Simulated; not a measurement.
This is a relaxation of cell and atoms with a PAW code on CaMgF4 on the sites of NaHoF4 (No. 123); the level of theory is PBEsol. It starts from a supercell of the PBEsol minimum, slightly strained and with each coordinate displaced at random by about 0.1 Å.

```yaml
crystal:
  lattice:
    - [3.6649337465, -0.00758444, 0.0144053002]
    - [-0.00758444, 3.5869600368, 0.0204472026]
    - [0.0206561314, 0.029319771, 5.1987672534]
  atoms:
    - { symbol: Ca, position: [-0.0227146856, 0.0411742479, -0.0023044781] }
    - { symbol: Mg, position: [0.5026382093, 0.5280015096, 0.4803179272] }
    - { symbol: F, position: [0.5058117989, -0.005320917, 0.7536950728] }
    - { symbol: F, position: [-0.0212155962, 0.4709537355, 0.2729158663] }
    - { symbol: F, position: [0.5404738743, 0.0102055905, 0.2396101594] }
    - { symbol: F, position: [0.0046055809, 0.5124027627, 0.7476059786] }
kpoints:
  mp_grid: { grid: [6, 6, 4] }
hamiltonian:
  xc: pbesol
scf:
  occupations: { method: fermi_dirac, width: 0.05 }
relax:
  f_tol: 0.01
  cell: {}
  max_steps: 120
output:
  write_density: true
  write_potential: true
  elf: true
  volumetric_format: npy
```

Of the 50 recorded frames of the trajectory, 22 are shown, each with positions in Å and forces in eV/Å. The last, and any step after a large change of cell, is solved on a basis re-selected at its cell; pressure is positive in compression.

Step 1: energy 0.0 meV/atom from step 1, largest force component 2.420 eV/Å, pressure +7.45 GPa
```xyz
6
Lattice="3.6649 -0.0076 0.0144 -0.0076 3.5870 0.0204 0.0207 0.0293 5.1988" Properties=species:S:1:pos:R:3:forces:R:3 pbc="T T T"
Ca   -0.0836    0.1478   -0.0115    1.8597   -1.3642   -1.0967
Mg    1.8481    1.9042    2.5151   -0.0604   -0.0902    0.7400
F     1.8694   -0.0008    3.9255   -0.4420    0.1436   -1.4246
F    -0.0757    1.6975    1.4282    0.9664    1.4756    0.7891
F     1.9857    0.0395    1.2537   -2.4200   -0.6036    1.8095
F     0.0284    1.8599    3.8972    0.0962    0.4390   -0.8174
```

Step 2: energy -87.9 meV/atom from step 1, largest force component 0.967 eV/Å, pressure +1.56 GPa
```xyz
6
Lattice="3.6532 -0.0066 0.0563 -0.0061 3.6820 -0.0056 0.0799 -0.0075 5.1939" Properties=species:S:1:pos:R:3:forces:R:3 pbc="T T T"
Ca   -0.0953    0.1273   -0.0277    0.9670   -0.7841   -0.2707
Mg    1.9060    1.9187    2.5580   -0.1883   -0.0819    0.4299
F     1.9035    0.0053    3.8290   -0.1473    0.0811   -0.2688
F     0.0184    1.7979    1.4271    0.1344    0.5469    0.0271
F     1.8902   -0.0107    1.3714   -0.7656   -0.1023    0.2816
F     0.0818    1.8672    3.8607   -0.0002    0.3402   -0.1989
```

Step 3: energy -116.5 meV/atom from step 1, largest force component 0.091 eV/Å, pressure +0.16 GPa
```xyz
6
Lattice="3.6705 0.0047 0.0895 0.0048 3.6236 0.0440 0.1271 0.0637 5.2628" Properties=species:S:1:pos:R:3:forces:R:3 pbc="T T T"
Ca   -0.0020    0.0301   -0.0078    0.0444    0.0263    0.0468
Mg    1.9101    1.8953    2.6979   -0.0144   -0.0179   -0.0342
F     2.0199    0.1220    3.8831   -0.0083    0.0274    0.0380
F    -0.0565    1.8246    1.4341   -0.0508   -0.0120   -0.0912
F     1.7903    0.0089    1.4293   -0.0146   -0.0283   -0.0439
F     0.2034    1.9284    3.8810    0.0438    0.0044    0.0847
```

Step 4: energy -119.1 meV/atom from step 1, largest force component 0.070 eV/Å, pressure -0.07 GPa
```xyz
6
Lattice="3.7383 0.0026 0.1324 0.0028 3.6175 0.0584 0.1886 0.0848 5.2218" Properties=species:S:1:pos:R:3:forces:R:3 pbc="T T T"
Ca    0.0018    0.0327   -0.0059    0.0125    0.0105    0.0209
Mg    1.9707    1.8975    2.7040   -0.0050   -0.0075   -0.0131
F     2.1495    0.1589    3.8817   -0.0132    0.0191    0.0378
F    -0.1050    1.8108    1.4198   -0.0593    0.0005   -0.0698
F     1.7901   -0.0085    1.4387    0.0057   -0.0195   -0.0411
F     0.3105    1.9579    3.8644    0.0596   -0.0029    0.0653
```

Step 5: energy -119.6 meV/atom from step 1, largest force component 0.016 eV/Å, pressure -0.07 GPa
```xyz
6
Lattice="3.8014 0.0024 0.1665 0.0026 3.5950 0.0556 0.2374 0.0809 5.2033" Properties=species:S:1:pos:R:3:forces:R:3 pbc="T T T"
Ca    0.0035    0.0340   -0.0047    0.0003    0.0006   -0.0003
Mg    2.0245    1.8785    2.7075   -0.0018   -0.0018   -0.0013
F     2.2607    0.1547    3.8906    0.0075    0.0008    0.0125
F    -0.1553    1.8031    1.3998   -0.0007   -0.0002   -0.0157
F     1.7912   -0.0064    1.4514   -0.0096    0.0006   -0.0103
F     0.4096    1.9402    3.8594    0.0043    0.0000    0.0152
```

Step 6: energy -119.7 meV/atom from step 1, largest force component 0.017 eV/Å, pressure +0.04 GPa
```xyz
6
Lattice="3.7908 0.0021 0.1607 0.0024 3.5977 0.0524 0.2290 0.0762 5.2071" Properties=species:S:1:pos:R:3:forces:R:3 pbc="T T T"
Ca    0.0038    0.0344   -0.0052    0.0008    0.0000   -0.0026
Mg    2.0134    1.8746    2.7033    0.0019   -0.0002   -0.0029
F     2.2470    0.1504    3.8931    0.0011    0.0004   -0.0141
F    -0.1547    1.8056    1.3960   -0.0010   -0.0005    0.0173
F     1.7858   -0.0053    1.4500   -0.0015    0.0000    0.0158
F     0.4016    1.9365    3.8625   -0.0014    0.0003   -0.0136
```

Step 7: energy -119.7 meV/atom from step 1, largest force component 0.001 eV/Å, pressure +0.01 GPa
```xyz
6
Lattice="3.7945 0.0022 0.1623 0.0024 3.5955 0.0508 0.2313 0.0739 5.2071" Properties=species:S:1:pos:R:3:forces:R:3 pbc="T T T"
Ca    0.0041    0.0345   -0.0058   -0.0003    0.0000    0.0007
Mg    2.0155    1.8712    2.7018   -0.0007   -0.0005    0.0008
F     2.2528    0.1467    3.8927   -0.0001   -0.0001    0.0003
F    -0.1555    1.8056    1.3969   -0.0005    0.0002   -0.0004
F     1.7860   -0.0031    1.4526    0.0009    0.0004   -0.0010
F     0.4053    1.9321    3.8611    0.0007   -0.0001   -0.0005
```

Step 8: energy -124.9 meV/atom from step 1, largest force component 0.001 eV/Å, pressure +0.75 GPa
```xyz
6
Lattice="3.7945 0.0022 0.1623 0.0024 3.5955 0.0508 0.2313 0.0739 5.2071" Properties=species:S:1:pos:R:3:forces:R:3 pbc="T T T"
Ca    0.0041    0.0345   -0.0058   -0.0003    0.0000    0.0007
Mg    2.0155    1.8712    2.7018   -0.0007   -0.0005    0.0009
F     2.2528    0.1467    3.8927   -0.0004    0.0001    0.0001
F    -0.1555    1.8056    1.3969   -0.0006    0.0003   -0.0005
F     1.7860   -0.0031    1.4526    0.0013    0.0002   -0.0007
F     0.4053    1.9321    3.8611    0.0007   -0.0002   -0.0005
```

Step 9: energy -126.0 meV/atom from step 1, largest force component 0.006 eV/Å, pressure +0.36 GPa
```xyz
6
Lattice="3.8571 0.0045 0.1960 0.0047 3.5737 0.0462 0.2795 0.0671 5.2050" Properties=species:S:1:pos:R:3:forces:R:3 pbc="T T T"
Ca    0.0036    0.0342   -0.0052    0.0004    0.0000   -0.0015
Mg    2.0728    1.8578    2.7157    0.0006    0.0003    0.0015
F     2.3487    0.1312    3.9083   -0.0029   -0.0002   -0.0017
F    -0.1742    1.8001    1.3897   -0.0062    0.0014    0.0008
F     1.8012    0.0076    1.4686    0.0025    0.0001    0.0030
F     0.4744    1.9088    3.8608    0.0056   -0.0016   -0.0023
```

Step 10: energy -126.0 meV/atom from step 1, largest force component 0.020 eV/Å, pressure +0.15 GPa
```xyz
6
Lattice="3.9180 0.0047 0.2045 0.0048 3.5418 0.0353 0.2919 0.0511 5.2023" Properties=species:S:1:pos:R:3:forces:R:3 pbc="T T T"
Ca    0.0041    0.0338   -0.0055   -0.0006    0.0000   -0.0001
Mg    2.1110    1.8332    2.7137    0.0012   -0.0001    0.0009
F     2.4127    0.1045    3.9094    0.0033   -0.0040    0.0200
F    -0.2042    1.7902    1.3826   -0.0025    0.0027   -0.0147
F     1.8104    0.0184    1.4770   -0.0036    0.0041   -0.0192
F     0.5155    1.8701    3.8497    0.0022   -0.0026    0.0131
```

Step 11: energy -125.8 meV/atom from step 1, largest force component 0.012 eV/Å, pressure -0.14 GPa
```xyz
6
Lattice="3.9175 0.0039 0.2087 0.0041 3.5509 0.0317 0.2978 0.0459 5.2101" Properties=species:S:1:pos:R:3:forces:R:3 pbc="T T T"
Ca    0.0039    0.0339   -0.0065    0.0024    0.0013    0.0068
Mg    2.1132    1.8335    2.7176    0.0046    0.0016   -0.0040
F     2.4200    0.1000    3.9194   -0.0034   -0.0047   -0.0021
F    -0.2070    1.7960    1.3788    0.0067    0.0007   -0.0122
F     1.8084    0.0181    1.4817    0.0012    0.0032    0.0004
F     0.5238    1.8689    3.8560   -0.0115   -0.0021    0.0109
```

Step 40: energy -156.8 meV/atom from step 1, largest force component 0.017 eV/Å, pressure +0.34 GPa
```xyz
6
Lattice="4.7046 0.0016 0.0443 -0.0011 3.3117 0.0006 0.0695 -0.0008 5.0743" Properties=species:S:1:pos:R:3:forces:R:3 pbc="T T T"
Ca    0.0074    0.0317   -0.0068    0.0001    0.0000   -0.0003
Mg    2.3939    1.6879    2.5528   -0.0002    0.0000    0.0002
F     3.2873    0.0322    3.4380    0.0015    0.0000   -0.0035
F    -1.0130    1.6870    1.0493    0.0164   -0.0001   -0.0116
F     1.5015    0.0319    1.6669   -0.0012    0.0000    0.0035
F     1.0962    1.6872    4.0120   -0.0166    0.0001    0.0117
```

Step 41: energy -158.2 meV/atom from step 1, largest force component 0.008 eV/Å, pressure +0.20 GPa
```xyz
6
Lattice="4.7731 0.0017 0.0396 -0.0012 3.2999 0.0005 0.0632 -0.0008 5.0317" Properties=species:S:1:pos:R:3:forces:R:3 pbc="T T T"
Ca    0.0075    0.0316   -0.0068    0.0001    0.0000   -0.0002
Mg    2.4251    1.6819    2.5291    0.0000    0.0000    0.0002
F     3.3215    0.0321    3.4146   -0.0001    0.0001   -0.0006
F    -1.0239    1.6810    1.0482    0.0078   -0.0001   -0.0062
F     1.5299    0.0319    1.6431    0.0002   -0.0002    0.0006
F     1.1010    1.6812    3.9705   -0.0080    0.0000    0.0063
```

Step 42: energy -158.5 meV/atom from step 1, largest force component 0.005 eV/Å, pressure -0.03 GPa
```xyz
6
Lattice="4.8341 0.0018 0.0367 -0.0012 3.2946 0.0005 0.0597 -0.0007 4.9894" Properties=species:S:1:pos:R:3:forces:R:3 pbc="T T T"
Ca    0.0076    0.0315   -0.0067    0.0000    0.0000    0.0000
Mg    2.4539    1.6794    2.5066    0.0000    0.0000    0.0000
F     3.3533    0.0323    3.3917   -0.0041    0.0000   -0.0018
F    -1.0331    1.6783    1.0439   -0.0035    0.0000    0.0053
F     1.5558    0.0319    1.6210    0.0041    0.0000    0.0018
F     1.1069    1.6787    3.9325    0.0036    0.0000   -0.0053
```

Step 43: energy -158.5 meV/atom from step 1, largest force component 0.004 eV/Å, pressure -0.01 GPa
```xyz
6
Lattice="4.8403 0.0018 0.0371 -0.0012 3.2940 0.0004 0.0604 -0.0007 4.9832" Properties=species:S:1:pos:R:3:forces:R:3 pbc="T T T"
Ca    0.0076    0.0315   -0.0067    0.0002    0.0000   -0.0003
Mg    2.4573    1.6791    2.5036    0.0002    0.0000    0.0003
F     3.3518    0.0322    3.3930    0.0030    0.0001    0.0021
F    -1.0283    1.6780    1.0483   -0.0036   -0.0001    0.0036
F     1.5642    0.0319    1.6138   -0.0030   -0.0001   -0.0021
F     1.1029    1.6784    3.9219    0.0032    0.0001   -0.0035
```

Step 44: energy -160.1 meV/atom from step 1, largest force component 0.004 eV/Å, pressure +0.20 GPa
```xyz
6
Lattice="4.8403 0.0018 0.0371 -0.0012 3.2940 0.0004 0.0604 -0.0007 4.9832" Properties=species:S:1:pos:R:3:forces:R:3 pbc="T T T"
Ca    0.0076    0.0315   -0.0067    0.0002    0.0000   -0.0003
Mg    2.4573    1.6791    2.5036    0.0002    0.0000    0.0003
F     3.3518    0.0322    3.3930    0.0023    0.0001    0.0022
F    -1.0283    1.6780    1.0483   -0.0040   -0.0001    0.0038
F     1.5642    0.0319    1.6138   -0.0023   -0.0001   -0.0023
F     1.1029    1.6784    3.9219    0.0036    0.0001   -0.0037
```

Step 45: energy -160.3 meV/atom from step 1, largest force component 0.002 eV/Å, pressure +0.05 GPa
```xyz
6
Lattice="4.8881 0.0019 0.0358 -0.0013 3.2903 0.0004 0.0590 -0.0006 4.9500" Properties=species:S:1:pos:R:3:forces:R:3 pbc="T T T"
Ca    0.0077    0.0315   -0.0067    0.0000    0.0000    0.0000
Mg    2.4806    1.6773    2.4865    0.0000    0.0000    0.0000
F     3.3781    0.0324    3.3757    0.0002    0.0000    0.0009
F    -1.0371    1.6761    1.0452    0.0015    0.0000   -0.0009
F     1.5844    0.0319    1.5968   -0.0002    0.0000   -0.0009
F     1.1102    1.6766    3.8918   -0.0015    0.0000    0.0008
```

Step 46: energy -160.3 meV/atom from step 1, largest force component 0.013 eV/Å, pressure -0.03 GPa
```xyz
6
Lattice="4.8999 0.0019 0.0359 -0.0013 3.2909 0.0004 0.0592 -0.0006 4.9418" Properties=species:S:1:pos:R:3:forces:R:3 pbc="T T T"
Ca    0.0077    0.0315   -0.0067    0.0001    0.0000   -0.0001
Mg    2.4867    1.6776    2.4824    0.0000    0.0000    0.0000
F     3.3824    0.0323    3.3751   -0.0066    0.0002   -0.0095
F    -1.0350    1.6764    1.0460   -0.0112   -0.0001    0.0130
F     1.5922    0.0320    1.5894    0.0067   -0.0002    0.0094
F     1.1084    1.6769    3.8829    0.0111    0.0001   -0.0129
```

Step 47: energy -160.3 meV/atom from step 1, largest force component 0.000 eV/Å, pressure 0.00 GPa
```xyz
6
Lattice="4.8998 0.0019 0.0358 -0.0013 3.2903 0.0004 0.0589 -0.0006 4.9411" Properties=species:S:1:pos:R:3:forces:R:3 pbc="T T T"
Ca    0.0077    0.0315   -0.0067    0.0000    0.0000    0.0000
Mg    2.4865    1.6773    2.4820    0.0000    0.0000    0.0000
F     3.3827    0.0324    3.3731    0.0000    0.0000   -0.0004
F    -1.0365    1.6761    1.0462   -0.0001    0.0000    0.0002
F     1.5916    0.0319    1.5904    0.0000    0.0000    0.0004
F     1.1097    1.6766    3.8820    0.0001    0.0000   -0.0002
```

Step 48: energy -160.6 meV/atom from step 1, largest force component 0.000 eV/Å, pressure +0.02 GPa
```xyz
6
Lattice="4.8998 0.0019 0.0358 -0.0013 3.2903 0.0004 0.0589 -0.0006 4.9411" Properties=species:S:1:pos:R:3:forces:R:3 pbc="T T T"
Ca    0.0077    0.0315   -0.0067    0.0000    0.0000    0.0000
Mg    2.4865    1.6773    2.4820    0.0000    0.0000    0.0000
F     3.3827    0.0324    3.3731   -0.0002    0.0000   -0.0003
F    -1.0365    1.6761    1.0462   -0.0001    0.0000    0.0003
F     1.5916    0.0319    1.5904    0.0002    0.0000    0.0003
F     1.1097    1.6766    3.8820    0.0001    0.0000   -0.0003
```

Step 49: energy -160.6 meV/atom from step 1, largest force component 0.000 eV/Å, pressure 0.00 GPa
```xyz
6
Lattice="4.9142 0.0019 0.0355 -0.0013 3.2896 0.0004 0.0587 -0.0005 4.9287" Properties=species:S:1:pos:R:3:forces:R:3 pbc="T T T"
Ca    0.0078    0.0315   -0.0066    0.0000    0.0000    0.0000
Mg    2.4936    1.6770    2.4757    0.0000    0.0000    0.0000
F     3.3905    0.0324    3.3664   -0.0001    0.0000    0.0002
F    -1.0388    1.6758    1.0447    0.0001    0.0000    0.0001
F     1.5980    0.0319    1.5845    0.0001    0.0000   -0.0002
F     1.1118    1.6763    3.8711   -0.0001    0.0000   -0.0001
```

Step 50: energy -160.6 meV/atom from step 1, largest force component 0.000 eV/Å, pressure 0.00 GPa
```xyz
6
Lattice="4.9142 0.0019 0.0355 -0.0013 3.2896 0.0004 0.0587 -0.0005 4.9287" Properties=species:S:1:pos:R:3:forces:R:3 pbc="T T T"
Ca    0.0078    0.0315   -0.0066    0.0000    0.0000    0.0000
Mg    2.4936    1.6770    2.4757    0.0000    0.0000    0.0000
F     3.3905    0.0324    3.3664   -0.0001    0.0000    0.0002
F    -1.0388    1.6758    1.0447    0.0001    0.0000    0.0001
F     1.5980    0.0319    1.5845    0.0001    0.0000   -0.0002
F     1.1118    1.6763    3.8711   -0.0001    0.0000   -0.0001
```

In 42 steps the volume changed by +16.6 %; between the first SCF and the last, each on a basis chosen for its cell, the energy fell by 161 meV an atom. At the end: space group P2/m (No. 10), monoclinic; conventional cell a = 4.914 Å, b = 3.290 Å, c = 4.929 Å, β = 91.1°, 13.28 Å³ an atom. Ca has 6 F at 2.21–2.25 Å; Mg has 6 F at 1.96–2.07 Å; F has 2 Mg at 2.07 Å and 1 Ca at 2.25 Å; F has 1 Mg at 1.96 Å and 2 Ca at 2.21 Å.

Command: `dft run input.yaml --threads 2 --pin off --max-ram 2211MiB --backend cpu --events-out ev --progress --plain --runs-dir out`. Wall time 7.3 min on 2 threads of Arm Neoverse V1, on a shared host, load about 0.3 per core; peak host memory 0.48 GiB.

(Calculated; spin-unpolarised; the phase may be known or hypothetical.)
